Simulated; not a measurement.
All numbers below come from DFT PBE, scalar-relativistic, plane waves, PAW. Cutoff 420 eV, Γ-centred meshes of about 0.25 Å⁻¹ or finer for metals and 0.3 Å⁻¹ for insulators (2π included), Gaussian smearing. No spin polarisation.

Temperature and zero-point effects are left out.

Two relaxed structures of Sc4SiS2:

A.

Space group I-42d (No. 122). a = 8.006 Å, b = 8.006 Å, c = 7.870 Å, α = 90.00°, β = 90.00°, γ = 90.00°
| atom | site | symmetry | x | y | z |
| --- | --- | --- | --- | --- | --- |
| Sc | 16e | 1 | 0.8203 | 0.4385 | 0.5599 |
| Si | 4a | -4.. | 0.0000 | 0.5000 | 0.2500 |
| S | 8d | .2. | 0.2500 | 0.8810 | 0.3750 |

B.

Space group P2/m (No. 10). a = 6.302 Å, b = 3.679 Å, c = 6.491 Å, α = 90.00°, β = 109.02°, γ = 90.00°
| atom | site | symmetry | x | y | z |
| --- | --- | --- | --- | --- | --- |
| Sc | 2n | m | 0.7506 | 0.5000 | 0.7539 |
| Sc | 2m | m | 0.2495 | 0.0000 | 0.7531 |
| Si | 1g | 2/m | 0.5000 | 0.0000 | 0.5000 |
| S | 1a | 2/m | 0.0000 | 0.0000 | 0.0000 |
| S | 1e | 2/m | 0.5000 | 0.5000 | 0.0000 |

Task: Which is lower in energy, and by how much?

Result: B is lower, by 18 meV/atom. A has space group I-42d (No. 122), 18.0 Å³/atom and no gap on its mesh; B has space group P2/m (No. 10), 20.3 Å³/atom and no gap. Counting S or Si atoms around Sc (for each partner element, those within 1.25 times its shortest distance or 1.15 times the sum of covalent radii, where it is the nearest in units of that sum or under 1.3; a slash parts the counts of unlike sites), A has Sc 6 and B has Sc 4/5. The lower one is the more open, so pressure narrows the difference. In A, Sc is surrounded by 2 S at 2.58–2.59 Å, 1 Si at 2.65 Å, 2 S at 2.87–3.00 Å, 1 Si at 2.87 Å and 3 Sc at 3.04–3.19 Å; Si is surrounded by 4 Sc at 2.65 Å and 4 Sc at 2.87 Å; S is surrounded by 4 Sc at 2.58–2.59 Å and 4 Sc at 2.87–3.00 Å. In B, Sc on its first site has 3 S at 2.59–2.60 Å and 2 Si at 2.63 Å; Si has 6 Sc at 2.62–2.63 Å; S on its first site has 6 Sc at 2.59–2.60 Å; 2 more sites not described. Both come from trial cells of a structure search.

The k mesh leaves some 4 meV/atom of noise in the energy of each metallic cell. Trial moments fell under 0.15 μB along the way in P2/m; another start might hold them. Cells relaxed within their symmetry can be saddle points.

Wall-clock times, where recorded: PBE single point (7 atoms), 2.7 min; PBE cell relaxation (2 runs, 7 to 14 atoms), 6.8 to 13 min each. They ran on one thread of AMD EPYC (Zen 3). Launch command: `dft run input.yaml --threads 1 --pin off --max-ram 2560MiB --backend cpu --events-out ev --progress --plain --runs-dir out`. Each time covers all that its run computed. The hosts were shared with other jobs. The program was a development build.
